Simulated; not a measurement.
Level of theory: DFT PBE, scalar-relativistic, plane waves, PAW. All cells share a 420 eV cutoff and Γ-centred k meshes spaced about 0.3 Å⁻¹ or finer (0.25 for metals, 2π included). Collinear spin where magnetic atoms keep a moment.

These are static total energies at zero pressure.

Compare these two cells of TlCrF₄, each relaxed at this level.

1. (ferromagnetic moments up to 2.3 μB)

```xyz
6
Lattice="4.0884 -4.1547 0.0000 4.0884 4.1547 0.0000 0.0000 0.0000 3.1499" Properties=species:S:1:pos:R:3 pbc="T T T"
Cr    4.0884    0.0000    1.5749
Tl    0.0000    0.0000    0.0000
F     2.2115    0.0000    1.5749
F     5.9653    0.0000    1.5749
F     4.0884    1.2322    0.0000
F     4.0884   -1.2322    0.0000
```

2. (ferromagnetic moments up to 2.2 μB)

```xyz
6
Lattice="-3.1997 3.1997 4.1536 3.1997 -3.1997 4.1536 3.1997 3.1997 -4.1536" Properties=species:S:1:pos:R:3 pbc="T T T"
Cr    0.0000    0.0000    4.1536
Tl    0.0000    0.0000    0.0000
F     1.2875    1.2875    4.1536
F     1.9123    1.9123    0.0000
F    -1.2875    1.2875    4.1536
F     1.2875   -1.2875    4.1536
```

**Question.** Which form is favoured at zero pressure, and by what margin per atom?

**Answer.** Cell 1 is lower, by 233 meV/atom. Cell 1 has space group Cmmm (No. 65), 17.8 Å³/atom and a gap of 1.10 eV on its mesh; cell 2 has space group I4/mmm (No. 139), 28.4 Å³/atom and a gap of 0.39 eV. Counting F atoms around Cr and Tl (those within 1.25 times the shortest such distance or 1.15 times the sum of covalent radii; the shortest distance is added where it is long for a bond), cell 1 has Tl 6 from 2.7 Å, Cr 6 and cell 2 has Tl 4 from 2.7 Å, Cr 4. In cell 1, Cr is surrounded by 2 F at 1.88 Å and 4 F at 2.00 Å; Tl is surrounded by 4 F at 2.71 Å, 2 F at 2.92 Å and 2 Tl at 3.15 Å; F on a site of symmetry 2mm has 1 Cr at 1.88 Å and 2 Tl at 2.71 Å; 1 more site not described. In cell 2, around Cr lie 4 F at 1.82 Å; Tl has 4 F at 2.70 Å; around F lie 1 Cr at 1.82 Å, 2 F at 2.57 Å and 1 Tl at 2.70 Å. Both come from trial cells of a structure search, whose lowest cell (P4/mmm, 16.4 Å³/atom) lies 55 meV/atom below the lower of the two.

Weakly bound directions are ill-defined at this level, which has no dispersion term (Cmmm, I4/mmm), and this can change margins and order among such cells. Spin–orbit coupling, which can matter for Tl, is left out. Kohn–Sham gaps at this level usually fall short of measured ones. The missing spin–orbit coupling can work the other way here. No Hubbard U is applied to the 3d shell of Cr. The magnetic state reached may not be the lowest. Small gaps are read on the mesh alone, and bands can cross between its points. With atoms moved at random, cell 1 came back. Cell 2 had no clear such test and can be a saddle point. Some candidate types were left out of the draw beforehand, so a known form may be missing.

Timing: 3 of the runs behind this (PBE cell relaxation; inputs of 6 atoms) needed 44 to 92 s of wall time each, on one thread of Intel Xeon 6975P-C (Granite Rapids). Launch command: `dft run input.yaml --threads 1 --pin off --max-ram 2560MiB --backend cpu --events-out ev --progress --plain --runs-dir out`. The hosts were shared, and the program was a development build.
